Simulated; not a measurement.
Sr started on an O site in rocksalt SrO, 64 atoms, charge −2

All numbers come from an electronic-structure code (PAW, plane waves, no spin–orbit coupling) at the single k point (¼, ¼, ¼) without its symmetry partners. The atoms were relaxed with PBEsol in a fixed cell; other functionals are single points on those atoms unless said otherwise. The valence top and gap of the host come from its small cell on a dense mesh, with the band extrema sought between the mesh points, lined up by the mean potential, PBEsol gap 3.20 eV, HSE06 gap 4.79 eV. The charge correction uses an assumed dielectric constant of 14.5.

Cell: a = 10.245 Å, b = 10.245 Å, c = 10.245 Å, α = 90.00°, β = 90.00°, γ = 90.00°.

Nearest atoms after relaxation, from the placed atom (for vacancies from the middle of the vacant sites): Sr at 2.70 Å, Sr at 2.70 Å, Sr at 2.70 Å, Sr at 2.70 Å, Sr at 2.70 Å, Sr at 2.70 Å.

Chemical potentials μ are those of reference phases of the elements at zero temperature by the same functional (the usual solids, diamond for C, grey Sn, and the molecules H2, N2, O2, F2, Cl2, Br2 and S8).

```tsv
functional	E(defect) − E(host) − Σ nμ + q·E_VBM (eV)	monopole (eV)	alignment (eV)	formation energy at E_F = VBM (eV)	moment (μB)	wall time, shared host
PBEsol	20.58	0.55	-0.47	20.66	0 (no spin)	5 s on NVIDIA GB300 (relaxation)
HSE06	24.91	0.55	-0.42	25.04	0 (no spin)	26 s on NVIDIA GB300
```

(1) How does the monopole term follow by hand for this cubic cell?

HSE06 one-electron levels near the gap (the ten most localised at most), from the host's valence top, not corrected for the charge's images:

```
level (eV)  spin  filling  atoms sharing it  element of the atom with most weight
     -0.29  both     2.00              24.8                                spread
     -0.27  both     2.00              23.4                                spread
     -0.27  both     2.00              23.6                                spread
     -0.22  both     2.00              26.5                                spread
     -0.20  both     2.00              24.0                                spread
     -0.20  both     2.00              24.0                                spread
      3.99  both     2.00               8.5                                    Sr
      3.99  both     2.00               8.6                                    Sr
      3.99  both     2.00               8.7                                    Sr
```

All elements are taken at their own reference at once; growth conditions shift these energies, within the limits that competing phases set.

One k point and a cell of this size can leave errors of several tenths of an eV in such numbers.

## Answers

(1) q²·α·e²/(4πε₀)/(2εL) with the Madelung constant α = 2.837 and e²/4πε₀ = 14.40 eV·Å: 4 × 2.837 × 14.40 / (2 × 14.5 × 10.245) = 0.55 eV.
